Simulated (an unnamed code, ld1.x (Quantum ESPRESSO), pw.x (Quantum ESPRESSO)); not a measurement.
# Ge: does the TM potential hold in the solid?

germanium (Ge), norm-conserving Troullier–Martins (Kleinman–Bylander form), made with ld1.x (Quantum ESPRESSO) 7.5 (PBE, scalar-relativistic). Core [Ar] 3d10, reference 4s2 4p2. Waves: 4s (bound): rc 1.80 bohr; 4p (bound): rc 2.45 bohr; 4d channel at 0.4 Ry: rc 2.45 bohr. Local part: the d channel. Core correction: none.

Atomic tests: cutoffs needed: 18 Ry and 40 Ry (the cutoffs (Ry, on a coarse ladder) from which the occupation-weighted sum of valence levels, in a spherical-Bessel basis at the reference potential, stays within 10 and 1 mRy of its value at 400 Ry); ghost test: no extra level below or beside the all-electron valence levels (s, p, d, f tested) (spherical-Bessel basis up to 400 Ry, 20 bohr box); largest excitation error: -44 meV (all-electron minus pseudo) for 4s2 4p0, out of 7 test configurations.

Crystal test: sc Ge in pw.x 7.5, no spin, 12³ k-points, Fermi–Dirac smearing 0.01 Ry, cutoffs 50/200 Ry. The reference is all-electron LAPW (unnamed code) with the same functional, mesh and smearing; V0 and B0 come from Birch–Murnaghan fits to the pressures at five volumes. Errors are pseudo minus all-electron; Δ is the rms difference of the E(V) curves that follow from these fits, minima aligned, over ±6 % about the mean V0. Mesh and smearing are coarse, so the numbers serve the comparison and aren't converged zero-temperature values; the lattice is a test structure that the element need not adopt.

All-electron: a0 = 2.714 Å (V0 = 20.00 Å³/atom), B0 = 66.0 GPa.

**Question.** How far does the potential miss the all-electron equation of state?

**Answer.** mean pressure error (GPa): +3.24; a0 (Å): 2.758; a0 error (%): +1.61; B0 error (%): -4.8; Δ (meV/atom): 13.8. This is a poor potential for the solid.

| V (Å³/atom) | P all-electron (GPa) | P pseudo (GPa) |
| --- | --- | --- |
| 19.244 | 2.78 | 6.59 |
| 19.751 | 0.86 | 4.36 |
| 20.257 | -0.82 | 2.40 |
| 20.763 | -2.27 | 0.68 |
| 21.270 | -3.53 | -0.82 |

**Question.** At the middle volume, how do free energy and pressure move when the wave cutoff is lowered (ecutrho kept at four times it)?

**Answer.**

```
cutoff (Ry)  shift of F (meV/atom)  shift of P (GPa)
         22                 +103.2             -0.46
         30                  +49.0             -1.28
         40                   +4.3             -0.34
```

The run at the middle volume (84 k-points, 6 iterations) took about 6.7 s on one core of a shared host (Neoverse-V1, 64 threads, 495 GiB, load 22).
